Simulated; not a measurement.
**Slab of rocksalt TaN (100), 3 layers**

The slab is cut from the rocksalt crystal, which needn't be the stable phase, as relaxed on PAW files (10.62 Å³/atom), with 16 Å of vacuum and a dipole correction:

```
CELL_PARAMETERS angstrom
3.10858 0.00000 0.00000
0.00000 3.10858 0.00000
0.00000 0.00000 20.39620
ATOMIC_POSITIONS crystal
Ta 0.25000 0.25000 0.39223
N 0.75000 0.75000 0.39223
Ta 0.75000 0.75000 0.50000
N 0.25000 0.25000 0.50000
Ta 0.25000 0.25000 0.60777
N 0.75000 0.75000 0.60777
```

Level of theory: DFT with r²SCAN, scalar-relativistic, in the program; a Γ-centred 11×11×1 k mesh, Fermi–Dirac smearing of 0.05 eV, no spin polarisation. LAPW: all electrons, basis error target 1 meV/atom; PAW: frozen-core files, cutoff 500 eV.

The bulk energy comes from a cell in the slab's orientation on a 11×11×8 mesh. The surface energy is (E(slab) − N·E(bulk))/2A at zero smearing, the mean of both faces; thin slabs carry quantum-size effects.

Spin–orbit coupling is left out, which matters for the heavy atoms. The PAW files were made under PBE.

Question: As cut, the LAPW slab lies 2.179 eV above 6 atoms of bulk. What surface energy is that?

Answer: Over two faces of 9.66 Å² it is 112.7 meV/Å², and times 16.02 J/m² per eV/Å² that gives γ = 1.806 J/m².

Question: What do relaxation and the other method give, and what work function comes out?

Answer: 

```json
{"method": "LAPW", "γ as cut (J/m²)": "1.806", "γ relaxed (J/m²)": "1.475", "Φ as cut (eV)": "3.64", "Φ relaxed (eV)": "3.24"}
{"method": "PAW", "γ as cut (J/m²)": "1.814", "γ relaxed (J/m²)": "1.483", "Φ as cut (eV)": "3.64", "Φ relaxed (eV)": "3.25"}
```

Question: How do the spacings between the planes relax?

Answer: From the bottom face up: d12 +0.3 % of 2.198 Å, d23 +0.3 % of 2.198 Å. The outer plane rumples by 0.293 Å.

Question: What changes if the vacuum is set to 9 Å?

Answer: LAPW then gives: no gap, work function 3.30 eV; PAW: no gap, work function 3.29 eV. The program warns that the vacuum is too thin.

Question: A 4f core hole is made on one atom of each kind in every 1×1 cell (PAW hole dataset, neutral cell, valence without spin). What does it cost by layer?

Answer: layer 1 25.41 eV, layer 2 24.95 eV. Shifts between layers mean more than the absolute values, and a whole layer of holes screens otherwise than one hole.

Timing: 9 timed runs behind this (inputs of 4 to 6 atoms) needed 7.1 s to 11 min of wall time each (median 55 s), on 2 threads of Arm Neoverse V2. Launch command: `dft run input.yaml --threads 2 --pin off --max-ram 4096MiB --backend cpu --events-out ev --progress --plain --runs-dir out`. The hosts were shared, and the program was a development build.
